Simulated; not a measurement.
This trial cell of SnGe3 was written down by chemical analogy (R-3m, No. 166). Its size is a guess.

```
CELL_PARAMETERS angstrom
4.15000 2.39600 3.39000
-4.15000 2.39600 3.39000
0.00000 -4.79201 3.39000
ATOMIC_POSITIONS crystal
Sn 0.12500 0.12500 0.12500
Sn 0.87500 0.87500 0.87500
Ge 0.37500 0.87501 0.37500
Ge 0.37500 0.37500 0.87501
Ge 0.87501 0.37500 0.37500
Ge 0.62500 0.62500 0.12499
Ge 0.12499 0.62500 0.62500
Ge 0.62500 0.12499 0.62500
```

Theory: DFT PBE, scalar-relativistic, plane waves, PAW. Cutoff 420 eV, Gaussian smearing, Γ-centred meshes. Cell and atoms relax first on a coarse mesh, the cell is then made exact in the group found at 0.06 to 0.08 Å, and last on a converged mesh; the steps can't lower the symmetry of their start. No spin polarisation.

A guess keeps its type if space group and coordination stay and the shape of the cell changes little (axis ratios within about 15 %, angles within 6°); the volume may change.

Question: Will the relaxed cell still be of the starting type?

Answer: It keeps its type. The symmetry stays R-3m (No. 166). The volume per atom grows by 6.7 %, from 25.3 to 27.0 Å³. The shortest distance goes from 2.54 Å (Sn–Ge, Ge–Ge and Sn–Sn) to 2.54 Å (Ge–Ge). The ratio c/a of the conventional cell changes by a factor of 1.00. Counting neighbours within 15 % of an atom's shortest distance, the start has Ge 4, Sn 4 and the end Ge 4, Sn 4.

The last run used a 6×6×6 mesh for its 8-atom cell and Gaussian smearing of 0.10 eV. A structure relaxed within its symmetry needn't be a true minimum. Another cell of the same search, in I-42d, lies 27 meV/atom lower, so this cell isn't the stable form at this level.

Cost: 3 of the runs behind this (PBE cell relaxation; inputs of 8 atoms) took 39 s to 6.6 min of wall time each, on one thread of Arm Neoverse V1. Launch command: `dft run input.yaml --threads 1 --pin off --max-ram 2560MiB --backend cpu --events-out ev --progress --plain --runs-dir out`. The hosts were shared, so the times are rough. The program was a development build.
